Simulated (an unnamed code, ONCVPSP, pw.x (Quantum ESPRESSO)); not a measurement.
Equation-of-state test of one ONCV potential (tungsten)

ONCVPSP 4.0.1.1 (patched build) input, shortened (lines: element, Z, core and valence counts, functional; n l f; lmax; l rc ep ncon nbas qcut; lloc lpopt rc5 dvloc0; l nproj debl; icmod fcfact rcfact), PBE, scalar-relativistic:

```
  W 74.00   10    4        4      upf
    1    0    2.00
    2    0    2.00
    2    1    6.00
    3    0    2.00
    3    1    6.00
    3    2   10.00
    4    0    2.00
    4    1    6.00
    4    2   10.00
    4    3   14.00
    5    0    2.00
    5    1    6.00
    5    2    4.00
    6    0    1.00
    2
    0    1.50    0.00    3    7    8.20
    1    2.00    0.00    3    7    6.80
    2    2.60    0.00    4    9    4.80
    4    5    0.95    4.00
    0    2    2.70
    1    3    0.50
    2    1    2.20
    3    5.25    1.75
```

In the p channel the program set the typed energies aside and used -1.864, 0.250, 0.750 Ha.

Atomic tests: cutoffs needed: 25 Ha and 28 Ha (the cutoffs (Ha) at which the residual kinetic energy of the hardest occupied pseudo-wave falls to 1 and 0.1 mHa per electron); ghost test: no bound ghost flagged; GHOST(+) flagged for s at 17.7 eV, d at 223.9 eV, p at 278.5 eV; largest excitation error: -107 meV (all-electron minus pseudo) for 5s2 5p6 5d3 6s0, out of 4 test configurations.

Crystal test: fcc W in pw.x 7.5, no spin, 14³ k-points, Fermi–Dirac smearing 0.01 Ry, cutoffs 70/280 Ry. The reference is all-electron LAPW (unnamed code) with the same functional, mesh and smearing; V0 and B0 come from Birch–Murnaghan fits to the pressures at five volumes. Errors are pseudo minus all-electron; Δ is the rms difference of the E(V) curves that follow from these fits, minima aligned, over ±6 % about the mean V0. Mesh and smearing are coarse, so the numbers serve the comparison and aren't converged zero-temperature values; the lattice is a test structure that the element need not adopt.

| V (Å³/atom) | P all-electron (GPa) | P pseudo (GPa) |
| --- | --- | --- |
| 15.654 | 15.90 | 14.98 |
| 16.066 | 7.42 | 6.71 |
| 16.478 | -0.06 | -0.59 |
| 16.890 | -6.66 | -7.03 |
| 17.302 | -12.47 | -12.73 |

All-electron: a0 = 4.039 Å (V0 = 16.47 Å³/atom), B0 = 280.9 GPa.

Pseudopotential: mean pressure error (GPa): -0.56; a0 (Å): 4.037; a0 error (%): -0.06; B0 error (%): -1.6; Δ (meV/atom): 2.1. The generator flags a localised state at positive energy (s at 18 eV).

**Question.** At the middle volume, how do free energy and pressure move when the wave cutoff is lowered (ecutrho kept at four times it)?

**Answer.**

```json
{"cutoff (Ry)": "32", "shift of F (meV/atom)": "+1397.0", "shift of P (GPa)": "-46.83"}
{"cutoff (Ry)": "42", "shift of F (meV/atom)": "+226.9", "shift of P (GPa)": "-12.17"}
{"cutoff (Ry)": "56", "shift of F (meV/atom)": "+9.7", "shift of P (GPa)": "-0.75"}
```

The run at the middle volume (104 k-points, 8 iterations) took about 39 s on one core of a shared host (Neoverse-N1, 64 threads, 124 GiB, load 58).
